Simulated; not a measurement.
## SnS at a changed volume — S-33 nuclear quadrupole resonance

Cell: an entry of the Crystallography Open Database (COD), relaxed with PBE at fixed cell and then changed (volume scaled by 0.94, ions relaxed).

Space group Pnma (No. 62); a = 11.0889, b = 3.9673, c = 4.1554 Å.

| site | Wyckoff | site symmetry | x | y | z |
| --- | --- | --- | --- | --- | --- |
| Sn | 4c | .m. | 0.1181 | 0.2500 | 0.0959 |
| S | 4c | .m. | 0.8537 | 0.2500 | 0.4744 |

One atom of each set is listed.

The numbers come from a DFT calculation (PBE, plane waves and PAW, scalar-relativistic, 420 eV cutoff, Γ-centred 4×11×10 k-points, Fermi–Dirac smearing 0.02 eV).

S-33: I = 3/2, Q = -69.40 mb (year-2017 value). Static lattice, zero field.

Question: At which frequencies do the S-33 NQR lines lie?

Answer: For I = 3/2 there is one line, ν = (|C_Q|/2)(1 + η²/3)^½.

```tsv
site	atoms	V_zz (10²¹ V/m²)	C_Q (MHz)	η	line frequencies (MHz)
S	4	-2.27	3.80	0.03	1.90
```

Without spin–orbit coupling (the program notes it for Sn) the gradients can shift by some per cent, and by up to a factor of two, as the program warns. With a gap of 0.4 eV on this mesh, the gradients can still move by some per cent as the k-mesh gets denser.

Timing: the run behind this (8 atoms in its input) took 3 min of wall time on one thread of Intel Xeon Platinum 8488C (Sapphire Rapids), with a peak memory of 1 GiB. Launch command: `dft run input.yaml --threads 1 --pin off --max-ram 3072MiB --backend cpu --events-out ev --progress --plain --runs-dir out`. The host was shared, and the program was a development build.
